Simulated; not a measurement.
## Rocksalt alloy of PbTe and SnTe (6 of 32 Pb sites exchanged), 64 atoms

Method: DFT, PBEsol, PAW, plane waves.

Command:

```sh
dft run in.yaml --threads 8 --pin off --max-ram 118750MiB --runs-dir r --events-out ev --progress --plain --backend cuda --devices 0, --max-vram 170GiB
```

The input less its lattice and atoms:

```yaml
crystal:
  symmetry: { detect: false }
kpoints:
  mp_grid: { grid: [1, 1, 1], shift: [0.25, 0.25, 0.25] }
hamiltonian:
  xc: pbesol
scf:
  occupations: { method: fermi_dirac, width: 0.01 }
relax:
  f_tol: 0.03
  max_steps: 80
  escape_saddle: false
  adjacent_minimum: "off"
  cell: { fix: [shape] }
output:
  forces: true
  eigenvalues: true
  populations: true
```

Start:

```
Te Sn Pb
1.0
    12.82091    0.00000    0.00000
     0.00000   12.82091    0.00000
     0.00000    0.00000   12.82091
Te Sn Pb
32 6 26
Direct
  0.24896 0.00231 0.00140
  0.24844 0.00042 0.49546
  0.25165 0.49823 0.99914
  0.24978 0.50203 0.49833
  0.74788 0.00071 0.00109
  0.74814 0.00185 0.50007
  0.74972 0.49547 0.99959
  0.74888 0.49918 0.50158
  0.99968 0.25165 0.00301
  0.99960 0.24869 0.49964
  0.99985 0.75015 0.00236
  0.99905 0.75187 0.50026
  0.50115 0.24956 0.00135
  0.49931 0.25050 0.50356
  0.49751 0.74998 0.00223
  0.50251 0.75120 0.50108
  0.00033 0.99891 0.24998
  0.99911 0.00030 0.75200
  0.00190 0.49721 0.25173
  0.99932 0.49968 0.74856
  0.49954 0.00067 0.24775
  0.50020 0.99947 0.75010
  0.49949 0.49810 0.25058
  0.50232 0.50066 0.74777
  0.25004 0.24994 0.25067
  0.25191 0.24783 0.74830
  0.24765 0.75176 0.24873
  0.25054 0.74919 0.75070
  0.74701 0.25133 0.24784
  0.74978 0.24762 0.75180
  0.75239 0.75027 0.24972
  0.75205 0.74629 0.75107
  0.00001 0.00171 0.00258
  0.25102 0.25292 0.99845
  0.24793 0.75340 0.00136
  0.75106 0.25027 0.99941
  0.74997 0.74973 0.00007
  0.75055 0.00003 0.24927
  0.00104 0.00167 0.50054
  0.00216 0.49962 0.00216
  0.99942 0.49766 0.50038
  0.50243 0.00413 0.00047
  0.50102 0.00012 0.50028
  0.49995 0.49955 0.00104
  0.49790 0.50148 0.49852
  0.25113 0.24908 0.50231
  0.24857 0.74985 0.50238
  0.74836 0.24997 0.49938
  0.75110 0.74908 0.50518
  0.25049 0.00051 0.25090
  0.24929 0.00036 0.74674
  0.25035 0.49965 0.25020
  0.24949 0.50204 0.74896
  0.75007 0.99822 0.74988
  0.74737 0.49906 0.25080
  0.75355 0.49821 0.74927
  0.00011 0.25063 0.25384
  0.99953 0.24995 0.75172
  0.00031 0.74823 0.25049
  0.00103 0.74958 0.75050
  0.49894 0.25093 0.24811
  0.50082 0.25060 0.75209
  0.50160 0.74912 0.24648
  0.50205 0.74879 0.74667
```

Steps:

```tsv
step	energy less the first (eV)	largest force component (eV/Å)	pressure (GPa)
start	0.000	0.264	0.23
1	-0.130	0.139	-0.21
2	-0.186	0.015	0.01
3	-0.187	0.015	0.01
```

A structure on the way, about -0.13 eV from the start:

```
Te Sn Pb
1.0
    12.85878    0.00000    0.00000
     0.00000   12.85878    0.00000
     0.00000    0.00000   12.85878
Te Sn Pb
32 6 26
Direct
  0.24511 0.99852 0.99841
  0.25068 0.00027 0.50203
  0.24939 0.49898 0.00014
  0.24978 0.49946 0.50070
  0.75480 0.99890 0.00415
  0.75072 0.99904 0.49568
  0.75044 0.50002 0.00099
  0.75044 0.50034 0.49957
  0.99964 0.24466 0.99894
  0.99984 0.25063 0.50122
  0.99941 0.75403 0.99905
  0.00082 0.74905 0.50037
  0.49918 0.25060 0.99992
  0.50016 0.24979 0.49896
  0.50001 0.74994 0.99928
  0.49894 0.74979 0.49964
  0.99500 0.00012 0.24576
  0.00009 0.99949 0.75422
  0.99908 0.50082 0.24939
  0.00079 0.49970 0.75127
  0.50427 0.99895 0.25115
  0.49928 0.00013 0.74978
  0.50041 0.50058 0.24962
  0.49869 0.49960 0.75130
  0.24966 0.25033 0.24573
  0.24889 0.25009 0.75554
  0.25123 0.74916 0.24631
  0.24967 0.74951 0.75436
  0.75164 0.24537 0.24733
  0.75035 0.24949 0.75436
  0.74841 0.75439 0.24583
  0.74888 0.75048 0.75474
  0.00250 0.00020 0.00130
  0.24915 0.25038 0.00096
  0.25030 0.75290 0.00215
  0.75133 0.25135 0.00082
  0.75011 0.75149 0.00217
  0.75051 0.99872 0.24926
  0.00082 0.99930 0.50037
  0.00023 0.49983 0.00132
  0.99959 0.49992 0.50048
  0.50134 0.00028 0.00102
  0.50247 0.99991 0.50073
  0.50059 0.50259 0.99955
  0.49960 0.49960 0.50114
  0.25093 0.24991 0.50128
  0.24946 0.74920 0.50138
  0.74945 0.24893 0.49998
  0.74970 0.74978 0.50058
  0.25031 0.99946 0.24890
  0.24998 0.00081 0.75196
  0.24883 0.49996 0.25002
  0.25070 0.50107 0.75155
  0.75020 0.00071 0.74993
  0.74957 0.49988 0.24939
  0.74960 0.49997 0.75097
  0.00077 0.25002 0.24992
  0.99967 0.24928 0.75218
  0.99977 0.75121 0.24919
  0.00029 0.75045 0.75037
  0.50083 0.24886 0.24908
  0.49988 0.25037 0.74887
  0.50071 0.75091 0.24671
  0.49936 0.74965 0.74862
```

End:

```
Te Sn Pb
1.0
    12.83719    0.00000    0.00000
     0.00000   12.83719    0.00000
     0.00000    0.00000   12.83719
Te Sn Pb
32 6 26
Direct
  0.24687 0.99915 0.00032
  0.24989 0.99951 0.50001
  0.24951 0.49910 0.00015
  0.24968 0.49952 0.50009
  0.75268 0.99866 0.00229
  0.75016 0.99956 0.49631
  0.74976 0.49848 0.00001
  0.74967 0.49956 0.49969
  0.99879 0.24647 0.00040
  0.99948 0.24922 0.50025
  0.99836 0.75251 0.00002
  0.99955 0.74946 0.49987
  0.49861 0.24978 0.99974
  0.49955 0.24971 0.49961
  0.49823 0.75011 0.99981
  0.49960 0.74973 0.49970
  0.99684 0.99978 0.24719
  0.99918 0.99911 0.75328
  0.99941 0.49980 0.24999
  0.99928 0.49908 0.75035
  0.50274 0.99947 0.24963
  0.49936 0.99937 0.75002
  0.49961 0.49950 0.24986
  0.49918 0.49937 0.75001
  0.24996 0.24973 0.24688
  0.24872 0.24892 0.75332
  0.24977 0.75005 0.24685
  0.24870 0.74904 0.75338
  0.75004 0.24654 0.24685
  0.74887 0.24886 0.75327
  0.74971 0.75254 0.24662
  0.74869 0.74913 0.75303
  0.00243 0.00116 0.00087
  0.25228 0.25203 0.00089
  0.25256 0.75216 0.00095
  0.75270 0.25155 0.00121
  0.75318 0.75270 0.00155
  0.75027 0.00070 0.24986
  0.00044 0.99993 0.50093
  0.00136 0.50127 0.00047
  0.00014 0.50002 0.50056
  0.50257 0.00121 0.00078
  0.50071 0.00033 0.50031
  0.50153 0.50114 0.00033
  0.50019 0.50016 0.50030
  0.25017 0.25011 0.50077
  0.25047 0.75011 0.50107
  0.75027 0.25006 0.50113
  0.75045 0.75043 0.50102
  0.24995 0.00042 0.25018
  0.24979 0.99997 0.75109
  0.24992 0.50045 0.25023
  0.25015 0.49987 0.75075
  0.75028 0.00012 0.75082
  0.74999 0.50074 0.24991
  0.75015 0.50010 0.75079
  0.00031 0.25024 0.25021
  0.99982 0.24990 0.75128
  0.00045 0.75089 0.24984
  0.99997 0.75014 0.75076
  0.50081 0.25000 0.24980
  0.49982 0.24998 0.75037
  0.50076 0.75028 0.24976
  0.49995 0.75012 0.75028
```

The run converged.

Time: 6.3 s of wall time on one NVIDIA GB200 with 8 processor threads, on a host shared with other runs; peak host memory 2.2 GiB.

**Question.** How much energy did the relaxation gain, and which atom moved most?

**Answer.** 0.19 eV in 3 steps, from a start with small random displacements; atom 26 (Te) moved 0.08 Å, the median atom 0.04 Å (drift of the whole cell removed).
